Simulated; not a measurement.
**SmSb in the zincblende structure**

Method: PBE+U (U_eff = 6 eV on Sm 4f), scalar-relativistic; collinear spin; PAW, 420 eV, 8×8×8 k-mesh, Gaussian smearing of 0.05 eV; PAW files: the program's generated set soft_2.

```cif
data_structure
_symmetry_space_group_name_H-M 'P 1'
_symmetry_Int_Tables_number 1
_cell_length_a 5.2948
_cell_length_b 5.2948
_cell_length_c 5.2948
_cell_angle_alpha 60.000
_cell_angle_beta 60.000
_cell_angle_gamma 60.000
_cell_volume 104.96
loop_
_atom_site_label
_atom_site_type_symbol
_atom_site_fract_x
_atom_site_fract_y
_atom_site_fract_z
_atom_site_occupancy
Sm1 Sm 0.00000 0.00000 0.00000 1
Sb1 Sb 0.25000 0.25000 0.25000 1
```

The start was a prototype's sites filled with these elements. The Crystallography Open Database lists the compound in space group Fm-3m (rock salt), so this is a trial structure.

Magnetic state: ferromagnetic, site spin moments Sm 6.00; Sb 0.46 μB.

Cell and atoms are those of this level's equilibrium.

Path: Γ–X–U | K–Γ–L–W–X, with Γ = (0.000, 0.000, 0.000), X = (-0.500, -0.500, 0.000), U = (-0.375, -0.375, 0.250), K = (-0.375, 0.000, 0.375), L = (0.000, 0.000, 0.500), W = (-0.500, -0.250, 0.250) in reciprocal vectors of the calculation's cell.

**Question.** Is it a metal or an insulator, and if it has a gap, where are the band edges on this path?

**Answer.** A metal: bands cross the Fermi level.

Bands as a text map, energy in eV from the Fermi level (dashes), each leg drawn with the same width, + spin up, o spin down, # both:
```
  4.86 |   +  ooooo       +#      + o+    o+++####oooooo
  4.57 |    #o   ooo ++++++ +        o####+++ oooo##oo  
  4.29 |   oo+    ++##oo   +       +   # + oo#++++  ++  
  4.00 |oooo+o++++      oooooooooo  +####oo       ++++++
  3.71 | o +++o  +++#ooo oo+oo    ooooooo  oo#######+   
  3.43 |  #+ + ooooo +++++##o      ++++++##++       oooo
  3.14 |++oo  +      ++++#  ++++++#++++++ +#+++++       
  2.86 |  + o  ++++++     +++o    +      +  o    +++++++
  2.57 | o + o       oooo+   +   #        ++ oooooo     
  2.29 |o+  + ooooooo         #o#           +      ooooo
  2.00 |+    +     ++++++      +             +++++++    
  1.71 |      +++++                                 ++++
  1.43 |                                                
  1.14 |                                                
  0.86 |                                                
  0.57 |                                                
  0.29 |     oooooooooooo                   oooooooooooo
  0.00 |oooooo----ooo----ooooooooooooooooooo-------oo---
 -0.29 | o  +++++++++####+#  o  oo       +##+++++##+++++
 -0.57 |++#+         ++++#++#+++++#+++++++++#####++     
 -0.86 |+++##+++++++++######+++++++##+++++####++###+++++
 -1.14 |+++++#########+++++++++++++++#####+++++++++#####
 -1.43 |++++++++++++++++++++++++++++++++++++++++++++++++
 -1.71 |    +++  +++++++++++        ++++++++++++++++++  
 -2.00 |       ++                                     ++
 -2.29 |                                                
 -2.57 |                                                
 -2.86 |                                                
        Γ      X      UK       Γ       L       W       X
```

Open d and f shells can converge to several self-consistent states; this is the one that the run reached. No spin–orbit coupling, a notable omission for heavy elements. Site moments are of spin, integrated over atomic spheres.

The open shells may stand above their lowest state, and forces and pressures are less sure for it.

Cost: the run behind this (2 atoms in its input, 3 SCF iterations) took 71 s on 2 threads of Arm Neoverse V2, with a peak memory of 1.1 GiB. Command: `dft run input.yaml --threads 2 --pin off --max-ram 2662MiB --backend cpu --events-out ev --progress --plain --runs-dir out`. The host was shared, and the program was a development build.
